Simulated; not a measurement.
A trial form of SiGe5

The calculation used DFT PBE, scalar-relativistic, plane waves, PAW. Cutoff 420 eV, Gaussian smearing, Γ-centred meshes. Cell and atoms relax first on a coarse mesh, the cell is then made exact in the group found at 0.06 to 0.08 Å, and last on a converged mesh; the steps can't lower the symmetry of their start. No spin polarisation.

This trial cell of SiGe5 was written down by chemical analogy (I-4m2, No. 119). Its size is a guess.

```yaml
crystal:
  lattice:
    - [-1.98700, 1.98700, 8.43000]
    - [1.98700, -1.98700, 8.43000]
    - [1.98700, 1.98700, -8.43000]
  atoms:
    - { symbol: Si, position: [0.00000, 0.00000, 0.00000] }
    - { symbol: Ge, position: [0.91667, 0.41667, 0.50000] }
    - { symbol: Ge, position: [0.58333, 0.08333, 0.50000] }
    - { symbol: Ge, position: [0.66667, 0.66667, 0.00000] }
    - { symbol: Ge, position: [0.25000, 0.75000, 0.50000] }
    - { symbol: Ge, position: [0.33333, 0.33333, 0.00000] }
```

Energies over the elements count from the elements' standard structures at the same level, with no fitted energy shifts.

Task: Describe the relaxed structure.

Result: The symmetry stays I-4m2 (No. 119). The volume per atom grows by 4.6 %, from 22.2 to 23.2 Å³. The shortest distance goes from 2.43 Å (Si–Ge and Ge–Ge) to 2.44 Å (Si–Ge). Conventional cell: a = 4.033 Å, c = 17.116 Å. Si has 4 Ge at 2.44 Å; around Ge on a site of symmetry 2mm lie 2 Si at 2.44 Å and 2 Ge at 2.49 Å; around Ge on a second site of symmetry 2mm lie 4 Ge at 2.48–2.49 Å; around Ge on a site of symmetry -4m2 lie 4 Ge at 2.48 Å.

```
Si Ge
1.0
    -2.01653    2.01653    8.55778
     2.01653   -2.01653    8.55778
     2.01653    2.01653   -8.55778
Si Ge
1 5
Direct
  0.00000 0.00000 0.00000
  0.91946 0.41946 0.50000
  0.58054 0.08054 0.50000
  0.66547 0.66547 0.00000
  0.25000 0.75000 0.50000
  0.33453 0.33453 0.00000
```

Task: How does it come out in energy, and is it a metal?

Result: The formation energy is +0.009 eV/atom and the gap on the 12×12×12 mesh of the 6-atom cell is 0.13 eV.

The formation energy is too near zero to say whether this cell lies below the elements.

The last run used Gaussian smearing of 0.01 eV. Kohn–Sham gaps at this level usually fall short of measured ones. Small gaps are read on the mesh alone, and bands can cross between its points. A structure relaxed within its symmetry needn't be a true minimum.

Of two of the runs behind this (PBE cell relaxation; inputs of 6 atoms), the shorter took 85 s of wall time and the longer 7.7 min, on one thread of Arm Neoverse V2. Launch command: `dft run input.yaml --threads 1 --pin off --max-ram 2560MiB --backend cpu --events-out ev --progress --plain --runs-dir out`. The hosts were shared, and the program was a development build.
